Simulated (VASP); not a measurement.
# Sr4Ti3O10 in VASP: notebook

One slab, Sr4Ti3O10, is run at these levels: PBE, LDA; tasks: relaxation of the atoms.

Program: VASP 6.6.1. These are calculated values, not measurements. Logs are shortened: lines on timing, memory, paths and dates and some standing lists are left out, and cuts for length are marked.

## (1) Starting point

The cell holds a slab with vacuum, 17 atoms: a = 3.905 Å, b = 3.905 Å, c = 23.715 Å, α = 90.00°, β = 90.00°, γ = 90.00°.

## (2) Relaxation of the atoms, PBE

File INCAR:

```
SYSTEM = Sr4Ti3O10
ALGO = Normal
EDIFF = 1E-7
EDIFFG = -0.02
ENCUT = 450
GGA = PE
IBRION = 2
ISIF = 2
ISMEAR = -1
LASPH = .TRUE.
LCHARG = .FALSE.
LREAL = .FALSE.
LWAVE = .FALSE.
NELM = 80
NSW = 60
PREC = Accurate
SIGMA = 0.05
```

File KPOINTS:

```
k-points
0
G
  6 6 1
  0 0 0
```

File POSCAR:

```
Sr4Ti3O10
1.0
    3.9050000000      0.0000000000      0.0000000000
    0.0000000000      3.9050000000      0.0000000000
    0.0000000000      0.0000000000     23.7150000000
Sr O Ti
4 10 3
Direct
    0.0000000000      0.0000000000      0.2530044276
    0.0000000000      0.0000000000      0.4176681425
    0.0000000000      0.0000000000      0.5823318575
    0.0000000000      0.0000000000      0.7469955724
    0.5000000000      0.5000000000      0.2530044276
    0.5000000000      0.0000000000      0.3353362851
    0.0000000000      0.5000000000      0.3353362851
    0.5000000000      0.5000000000      0.4176681425
    0.5000000000      0.0000000000      0.5000000000
    0.0000000000      0.5000000000      0.5000000000
    0.5000000000      0.5000000000      0.5823318575
    0.5000000000      0.0000000000      0.6646637149
    0.0000000000      0.5000000000      0.6646637149
    0.5000000000      0.5000000000      0.7469955724
    0.5000000000      0.5000000000      0.3353362851
    0.5000000000      0.5000000000      0.5000000000
    0.5000000000      0.5000000000      0.6646637149
```

Potentials or basis: VASP PAW PBE potentials, release 64 (Sr_sv, O, Ti_sv).

Started as:

```
$ cat potpaw_PBE.64/Sr_sv/POTCAR potpaw_PBE.64/O/POTCAR potpaw_PBE.64/Ti_sv/POTCAR > POTCAR
$ mpirun -np 1 vasp_std > vasp.out
```

OUTCAR:

```text
SYSTEM = Sr4Ti3O10
   EDIFF = 1E-7
   EDIFFG = -0.02
   ENCUT = 450
   GGA = PE
   IBRION = 2
   ISIF = 2
   ISMEAR = -1
   LASPH = .TRUE.
   LREAL = .FALSE.
   NELM = 80
   NSW = 60
   PREC = Accurate

 ion  position               nearest neighbor table
   1  0.000  0.000  0.253-   5 2.76   5 2.76   5 2.76   5 2.76   7 2.76   7 2.76   6 2.76   6 2.76
                            15 3.38  15 3.38  15 3.38  15 3.38   2 3.90
   2  0.000  0.000  0.418-   6 2.76   7 2.76   7 2.76   6 2.76   8 2.76   8 2.76   8 2.76   8 2.76
                             9 2.76  10 2.76   9 2.76  10 2.76  15 3.38  15 3.38  15 3.38  15 3.38
   3  0.000  0.000  0.582-  12 2.76  13 2.76  13 2.76  12 2.76  11 2.76  11 2.76  11 2.76  11 2.76
                             9 2.76  10 2.76  10 2.76   9 2.76  17 3.38  17 3.38  17 3.38  17 3.38
   4  0.000  0.000  0.747-  14 2.76  14 2.76  14 2.76  14 2.76  13 2.76  12 2.76  12 2.76  13 2.76
                            17 3.38  17 3.38  17 3.38  17 3.38   3 3.90
   5  0.500  0.500  0.253-  15 1.95   1 2.76   1 2.76   1 2.76   1 2.76
   6  0.500  0.000  0.335-  15 1.95  15 1.95   2 2.76   2 2.76   1 2.76   1 2.76
   7  0.000  0.500  0.335-  15 1.95  15 1.95   2 2.76   2 2.76   1 2.76   1 2.76
   8  0.500  0.500  0.418-  15 1.95  16 1.95   2 2.76   2 2.76   2 2.76   2 2.76
   9  0.500  0.000  0.500-  16 1.95  16 1.95   2 2.76   3 2.76   2 2.76   3 2.76
  10  0.000  0.500  0.500-  16 1.95  16 1.95   2 2.76   2 2.76   3 2.76   3 2.76
  11  0.500  0.500  0.582-  17 1.95  16 1.95   3 2.76   3 2.76   3 2.76   3 2.76
  12  0.500  0.000  0.665-  17 1.95  17 1.95   3 2.76   3 2.76   4 2.76   4 2.76
  13  0.000  0.500  0.665-  17 1.95  17 1.95   3 2.76   3 2.76   4 2.76   4 2.76
  14  0.500  0.500  0.747-  17 1.95   4 2.76   4 2.76   4 2.76   4 2.76
  15  0.500  0.500  0.335-   8 1.95   7 1.95   6 1.95   6 1.95   7 1.95   5 1.95   2 3.38   2 3.38
                             2 3.38   2 3.38   1 3.38   1 3.38   1 3.38   1 3.38
  16  0.500  0.500  0.500-   9 1.95  10 1.95   9 1.95  10 1.95   8 1.95  11 1.95   2 3.38   3 3.38
                             2 3.38   2 3.38   3 3.38   3 3.38   2 3.38   3 3.38
  17  0.500  0.500  0.665-  11 1.95  12 1.95  13 1.95  12 1.95  13 1.95  14 1.95   3 3.38   3 3.38
                             3 3.38   3 3.38   4 3.38   4 3.38   4 3.38   4 3.38

  LATTYP: Found a simple tetragonal cell.
 ALAT       =     3.9050000000
 C/A-ratio  =     6.0729833547

  Lattice vectors:

 A1 = (   3.9050000000,   0.0000000000,   0.0000000000)
 A2 = (   0.0000000000,   3.9050000000,   0.0000000000)
 A3 = (   0.0000000000,   0.0000000000,  23.7150000000)

Analysis of symmetry for initial positions (statically):
=====================================================================
 Subroutine PRICEL returns:
 Original cell was already a primitive cell.

 Routine SETGRP: Setting up the symmetry group for a
 simple tetragonal supercell.

 Subroutine GETGRP returns: Found 16 space group operations
 (whereof 16 operations were pure point group operations)
 out of a pool of 16 trial point group operations.

The static configuration has the point symmetry D_4h.

[... 161 lines left out ...]
  volume of cell :      361.63
 maximum number of plane-waves:      7862
 NGX is ok and might be reduce to    28
   NGX = 13   NGY = 13   NGZ = 83

--------------------------------------- Ionic step        1  -------------------------------------------

 number of electron     136.0000054 magnetization

 Free energy of the ion-electron system (eV)
  ---------------------------------------------------
  ext. energy  EPLUGINS =         0.00000000
  ---------------------------------------------------
  free energy    TOTEN  =      -131.14534301 eV

  energy without entropy =     -131.14534301  energy(sigma->0) =     -131.14534301

------------------------ aborting loop because EDIFF is reached ----------------------------------------

  FORCE on cell =-STRESS in cart. coord.  units (eV):
  Direction    XX          YY          ZZ          XY          YZ          ZX
  --------------------------------------------------------------------------------------
  -------------------------------------------------------------------------------------
  Total       -0.9387923     -0.9387923      2.1369010      0.0000000      0.0000000      0.0000000
  in kB       -4.1592490     -4.1592490      9.4673791      0.0000000      0.0000000      0.0000000
  external PRESSURE =       0.3829604 kB  Pullay stress =       0.0000000 kB
[... 134 lines left out ...]
  FREE ENERGIE OF THE ION-ELECTRON SYSTEM (eV)
  ---------------------------------------------------
  free  energy   TOTEN  =      -131.4123916987 eV

  energy  without entropy=     -131.4123916708  energy(sigma->0) =     -131.41239168

[... ionic steps 4 to 14 ...]

--------------------------------------- Ionic step       15  -------------------------------------------

 number of electron     136.0000028 magnetization

------------------------ aborting loop because EDIFF is reached ----------------------------------------
[... 97 lines left out ...]
--------------------------------------- Ionic step       17  -------------------------------------------

 number of electron     136.0000027 magnetization

 Free energy of the ion-electron system (eV)
  ---------------------------------------------------
  ext. energy  EPLUGINS =         0.00000000
  ---------------------------------------------------
  free energy    TOTEN  =      -131.48571830 eV

  energy without entropy =     -131.48571830  energy(sigma->0) =     -131.48571830

 E-fermi :   1.6963     XC(G=0):  -7.0928

 val. band max:        0.7843844201   @ k =   0.5000   0.5000   0.0000
 cond. band min:       2.5814503459   @ k =   0.0000   0.0000   0.0000
 fundamental gap:      1.7970659258
 Fermi energy:         1.6963143151

 k-point     1 :       0.0000    0.0000    0.0000
  band No.  band energies     occupation
      1     -55.6768      2.00000
      2     -55.6768      2.00000
      3     -55.5835      2.00000
      4     -32.7628      2.00000
      5     -32.7628      2.00000
      6     -32.0451      2.00000
[... 819 lines left out ...]
     79       6.5489      0.00000
     80       6.5489      0.00000
 [bands above 80 left out]

------------------------ aborting loop because EDIFF is reached ----------------------------------------

  FORCE on cell =-STRESS in cart. coord.  units (eV):
  Direction    XX          YY          ZZ          XY          YZ          ZX
  --------------------------------------------------------------------------------------
  -------------------------------------------------------------------------------------
  Total       -0.1322687     -0.1322687     -1.7496542      0.0000000      0.0000000      0.0000000
  in kB       -0.5860067     -0.5860067     -7.7517115      0.0000000      0.0000000      0.0000000
  external PRESSURE =      -2.9745750 kB  Pullay stress =       0.0000000 kB
[... 32 lines left out ...]
  FREE ENERGIE OF THE ION-ELECTRON SYSTEM (eV)
  ---------------------------------------------------
  free  energy   TOTEN  =      -131.4857182999 eV

  energy  without entropy=     -131.4857182958  energy(sigma->0) =     -131.48571830

 reached required accuracy - stopping structural energy minimisation
```

Run time: 72 min. Hardware: 1 thread of Intel Xeon Platinum 8488C (Sapphire Rapids), shared host; peak memory 0.51 GiB.

Results:

- Free energy: -131.4857 eV
- Energy gained by relaxing: 20.0 meV/atom
- Ionic steps: 17
- Largest force after relaxing: 0.014 eV/Å
- Band gap on the k mesh: 1.80 eV, indirect (least direct gap 2.13 eV)

Forces on the atoms (eV/Å):
```
Sr   0.000  0.000  0.007
Sr   0.000  0.000  0.000
Sr   0.000  0.000  0.000
Sr   0.000  0.000 -0.007
O    0.000  0.000  0.009
O    0.000  0.000 -0.014
O    0.000  0.000 -0.014
O    0.000  0.000  0.001
O    0.000  0.000  0.000
O    0.000  0.000  0.000
O    0.000  0.000 -0.001
O    0.000  0.000  0.014
O    0.000  0.000  0.014
O    0.000  0.000 -0.009
Ti   0.000  0.000  0.001
Ti   0.000  0.000  0.000
Ti   0.000  0.000 -0.001
```

The path:
```
step  energy change (eV)  largest force (eV/Å)  pressure (GPa)
   1              0.0000                1.2710            0.04
   2             -0.2260                0.6375           -0.17
   3             -0.2670                0.6683           -0.25
   4             -0.3126                0.3082           -0.06
   5             -0.3126                0.2910           -0.06
   6             -0.3278                0.2244            0.22
   7             -0.3279                0.1862            0.20
   8             -0.3327                0.0859            0.26
   9             -0.3328                0.0747            0.25
  10             -0.3338                0.0614            0.21
  11             -0.3363                0.0679            0.10
  12             -0.3385                0.1187           -0.11
  13             -0.3394                0.0746           -0.17
  14             -0.3401                0.0612           -0.29
  15             -0.3401                0.0535           -0.28
  16             -0.3403                0.0201           -0.29
  17             -0.3404                0.0137           -0.30
```

Final structure:
```
CELL_PARAMETERS angstrom
3.90500 0.00000 0.00000
0.00000 3.90500 0.00000
0.00000 0.00000 23.71500
ATOMIC_POSITIONS crystal
Sr 0.00000 0.00000 0.25714
Sr 0.00000 0.00000 0.41804
Sr 0.00000 0.00000 0.58196
Sr 0.00000 0.00000 0.74286
O 0.50000 0.50000 0.24854
O 0.50000 0.00000 0.33201
O 0.00000 0.50000 0.33201
O 0.50000 0.50000 0.41637
O 0.50000 0.00000 0.50000
O 0.00000 0.50000 0.50000
O 0.50000 0.50000 0.58363
O 0.50000 0.00000 0.66799
O 0.00000 0.50000 0.66799
O 0.50000 0.50000 0.75146
Ti 0.50000 0.50000 0.33020
Ti 0.50000 0.50000 0.50000
Ti 0.50000 0.50000 0.66980
```

Caveat: the cutoff is under 1.25 times the usual one of these potentials, so pressure, stress and relaxed cells hold a basis-set (Pulay) error. Expect the measured gap to be larger: semilocal functionals such as PBE lack the derivative discontinuity.

## (3) Relaxation of the atoms, LDA

File INCAR:

```
PREC = Accurate
ENCUT = 450
EDIFF = 1E-7
ISMEAR = -1
SIGMA = 0.05
LREAL = F
LASPH = T
NELM = 100
ALGO = Normal
ISIF = 2
LWAVE = F
LCHARG = F
IBRION = 2
NSW = 60
EDIFFG = -0.01
```

File KPOINTS:

```
Automatic mesh
0
Gamma
  6 6 1
```

POSCAR is that of step 2.

Potentials or basis: VASP PAW LDA potentials, release 64 (Sr_sv, O, Ti_sv).

Started as:

```
$ cat potpaw_LDA.64/Sr_sv/POTCAR potpaw_LDA.64/O/POTCAR potpaw_LDA.64/Ti_sv/POTCAR > POTCAR
$ mpirun -np 1 vasp_std > vasp.out
```

Run time: 70 min. Hardware: 1 thread of AMD EPYC 9R14 (Zen 4), shared host; peak memory 0.38 GiB.

It converged, with:

- Free energy: -144.5857 eV
- Energy gained by relaxing: 31.9 meV/atom
- Ionic steps: 22
- Largest force after relaxing: 0.004 eV/Å
- Band gap on the k mesh: 1.77 eV, indirect (least direct gap 2.05 eV)

Forces on the atoms (eV/Å):
```
Sr   0.000  0.000  0.004
Sr   0.000  0.000  0.004
Sr   0.000  0.000 -0.004
Sr   0.000  0.000 -0.004
O    0.000  0.000 -0.001
O    0.000  0.000  0.003
O    0.000  0.000  0.003
O    0.000  0.000  0.003
O    0.000  0.000  0.000
O    0.000  0.000  0.000
O    0.000  0.000 -0.003
O    0.000  0.000 -0.003
O    0.000  0.000 -0.003
O    0.000  0.000  0.001
Ti   0.000  0.000  0.001
Ti   0.000  0.000  0.000
Ti   0.000  0.000 -0.001
```

Step by step:
| step | energy change (eV) | largest force (eV/Å) | pressure (GPa) |
| --- | --- | --- | --- |
| 1 | 0.0000 | 1.7346 | -5.86 |
| 2 | -0.2821 | 1.1153 | -5.68 |
| 3 | -0.3898 | 0.7148 | -5.31 |
| 4 | -0.4595 | 0.6117 | -4.56 |
| 5 | -0.4642 | 0.6200 | -4.73 |
| 6 | -0.4878 | 0.5205 | -4.06 |
| 7 | -0.4891 | 0.3897 | -4.19 |
| 8 | -0.5016 | 0.1936 | -3.99 |
| 9 | -0.5018 | 0.2207 | -3.96 |
| 10 | -0.5122 | 0.1766 | -3.85 |
| 11 | -0.5281 | 0.3079 | -3.50 |
| 12 | -0.5349 | 0.1675 | -3.46 |
| 13 | -0.5370 | 0.1704 | -3.42 |
| 14 | -0.5396 | 0.1068 | -3.34 |
| 15 | -0.5412 | 0.1096 | -3.18 |
| 16 | -0.5413 | 0.1011 | -3.22 |
| 17 | -0.5424 | 0.0369 | -3.16 |
| 18 | -0.5426 | 0.0552 | -3.13 |
| 19 | -0.5429 | 0.0333 | -3.08 |
| 20 | -0.5429 | 0.0328 | -3.08 |
| 21 | -0.5429 | 0.0102 | -3.05 |
| 22 | -0.5429 | 0.0042 | -3.06 |

Final structure:
```cif
data_structure
_symmetry_space_group_name_H-M 'P 1'
_symmetry_Int_Tables_number 1
_cell_length_a 3.9050
_cell_length_b 3.9050
_cell_length_c 23.7150
_cell_angle_alpha 90.000
_cell_angle_beta 90.000
_cell_angle_gamma 90.000
_cell_volume 361.63
loop_
_atom_site_label
_atom_site_type_symbol
_atom_site_fract_x
_atom_site_fract_y
_atom_site_fract_z
_atom_site_occupancy
Sr1 Sr 0.00000 0.00000 0.26640 1
Sr2 Sr 0.00000 0.00000 0.42093 1
Sr3 Sr 0.00000 0.00000 0.57907 1
Sr4 Sr 0.00000 0.00000 0.73360 1
O1 O 0.50000 0.50000 0.25643 1
O2 O 0.50000 0.00000 0.33768 1
O3 O 0.00000 0.50000 0.33768 1
O4 O 0.50000 0.50000 0.41898 1
O5 O 0.50000 0.00000 0.50000 1
O6 O 0.00000 0.50000 0.50000 1
O7 O 0.50000 0.50000 0.58102 1
O8 O 0.50000 0.00000 0.66232 1
O9 O 0.00000 0.50000 0.66232 1
O10 O 0.50000 0.50000 0.74357 1
Ti1 Ti 0.50000 0.50000 0.33569 1
Ti2 Ti 0.50000 0.50000 0.50000 1
Ti3 Ti 0.50000 0.50000 0.66431 1
```

Levels at points of the mesh, in eV from the valence-band top:
| k point | band 64 | band 65 | band 66 | band 67 | band 68 | band 69 | band 70 | band 71 | band 72 | band 73 |
| --- | --- | --- | --- | --- | --- | --- | --- | --- | --- | --- |
| (0.00, 0.00, 0.00) | -0.65 | -0.65 | -0.36 | -0.28 | -0.28 | 1.77 | 1.78 | 2.01 | 2.46 | 2.46 |
| (0.50, 0.00, 0.00) | -0.98 | -0.62 | -0.50 | -0.38 | 0.00 | 2.63 | 3.27 | 3.74 | 3.74 | 3.85 |
| (0.50, 0.50, 0.00) | -0.42 | -0.42 | -0.04 | -0.02 | -0.02 | 4.04 | 4.04 | 4.18 | 4.18 | 4.25 |

Caveat: the cutoff is under 1.25 times the usual one of these potentials, so pressure, stress and relaxed cells hold a basis-set (Pulay) error.
